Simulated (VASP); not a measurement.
# Al: convergence, energy difference of two geometries

Al, Im-3m (no. 229), 1 atom in the cell. R2SCAN, energy difference of two geometries; PAW potentials Al (PBE set). VASP 6.6.1.

Wanted: energy difference within 2.5 meV/atom.

What the run is for: energy difference; Second geometry: volume scaled by 1.06.

The series start from Plane-wave cutoff (eV): 310; Smearing width (eV): 0.1; k-point mesh: 16 × 16 × 16; Aspherical gradient terms in the spheres (LASPH): yes; Electronic algorithm: ALGO=Normal; Electronic threshold (eV): 1e-6. Each series keeps the choices made before it, and each single choice may use up half of a tolerance. Times cover all steps of a run.

## Plane-wave cutoff (eV)

| Plane-wave cutoff (eV) | Energy difference (meV/atom) |
|---|---|
| 190 | 10.6 |
| 240 | 12.3 |
| 280 | 12.3 |
| 310 | 13.0 |
| 360 | 13.0 |
| 420 | 13.1 |
| 500 | 13.2 |
| 600 (reference) | 13.2 |

Chosen: 240, the loosest value from which every tighter one stays within half of the tolerance.

## Smearing width (eV)

| Smearing width (eV) | Energy difference (meV/atom) |
|---|---|
| 0.4 | 12.6 |
| 0.3 | 12.5 |
| 0.2 | 12.5 |
| 0.15 | 12.4 |
| 0.1 | 12.3 |
| 0.05 (reference) | 12.4 |

Chosen: 0.4.

These runs use the 16 × 16 × 16 mesh, and narrower widths need denser meshes.

## k-point mesh

| k-point mesh | Energy difference (meV/atom) |
|---|---|
| 5 × 5 × 5 | -2.1 |
| 7 × 7 × 7 | 15.6 |
| 8 × 8 × 8 | 11.4 |
| 10 × 10 × 10 | 7.5 |
| 13 × 13 × 13 | 13.4 |
| 16 × 16 × 16 | 12.6 |
| 19 × 19 × 19 | 11.8 |
| 23 × 23 × 23 | 12.0 |
| 27 × 27 × 27 (reference) | 12.3 |

Chosen: 13 × 13 × 13.

## Aspherical gradient terms in the spheres (LASPH)

| Aspherical gradient terms in the spheres (LASPH) | Energy difference (meV/atom) |
|---|---|
| yes | 13.4 |
| no | 13.4 |

Chosen: yes.

## Electronic algorithm

| Electronic algorithm | Energy difference (meV/atom) |
|---|---|
| ALGO=Normal | 13.4 |
| ALGO=Fast | 13.4 |
| ALGO=VeryFast | 13.4 |
| ALGO=All ISEARCH=1 | 13.4 |
| ALGO=All ISEARCH=0 | 13.4 |
| ALGO=Damped TIME=0.4 | 13.4 |
| ALGO=Damped TIME=0.1 | 13.4 |

Chosen: ALGO=Normal.

## Electronic threshold (eV)

| Electronic threshold (eV) | Energy difference (meV/atom) |
|---|---|
| 0.001 | 13.5 |
| 0.0001 | 12.5 |
| 1e-5 | 13.4 |
| 1e-6 | 13.4 |
| 1e-7 (reference) | 13.4 |

Chosen: 0.001.

## All choices together

| Input | Energy difference (meV/atom) | Time (s) |
|---|---|---|
| the program's defaults (naive) | 7.8 | 2.4 |
| chosen settings | 13.5 | 12 |
| reference settings throughout | 13.1 | 439 |

The tolerance is met.

## The input

INCAR:
```
SYSTEM = Al
ALGO = Normal
EDIFF = 0.001
ENCUT = 240
GGA_COMPAT = .False.
ISIF = 2
ISMEAR = 1
LASPH = .True.
LCHARG = .False.
LMIXTAU = .True.
LREAL = .False.
LWAVE = .False.
METAGGA = R2SCAN
NELM = 120
PREC = Accurate
SIGMA = 0.4
```

KPOINTS:
```
Automatic mesh
0
Gamma
  13 13 13
  0 0 0
```

POSCAR.step1:
```
Al
1.0
   -1.5912186900      1.5912186900      1.5912186900
    1.5912186900     -1.5912186900      1.5912186900
    1.5912186900      1.5912186900     -1.5912186900
Al
1
Direct
    0.0000000000      0.0000000000      0.0000000000
```

POSCAR.step2:
```
Al
1.0
   -1.6224269796      1.6224269796      1.6224269796
    1.6224269796     -1.6224269796      1.6224269796
    1.6224269796      1.6224269796     -1.6224269796
Al
1
Direct
    0.0000000000      0.0000000000      0.0000000000
```

Commands (each step's output is kept before the next begins):
```
cat potpaw_PBE.64/Al/POTCAR > POTCAR
cp POSCAR.step1 POSCAR
mpirun -np 1 vasp_std > vasp.out
cp POSCAR.step2 POSCAR
mpirun -np 1 vasp_std > vasp.out
```

The chosen input took VASP 6.6.1 12 s on 1 core (Intel Xeon Platinum 8259CL @ 2.50GHz (Skylake/Cascade Lake)), a shared host.

## An input that fails: too few bands

VASP's message: The number of bands is not sufficient to hold all electrons. I am sorry, but this calculation does not make sense. If you want to calculate only selected states, you need to set either EFERMI or EREF. EREF specifies around which energy states are supposed to be calculated. I found NBANDS = 1, NELECT = ….

Changes against the starting input:
```
- NELM = 120
+ NELM = 94
+ NBANDS = 1
```
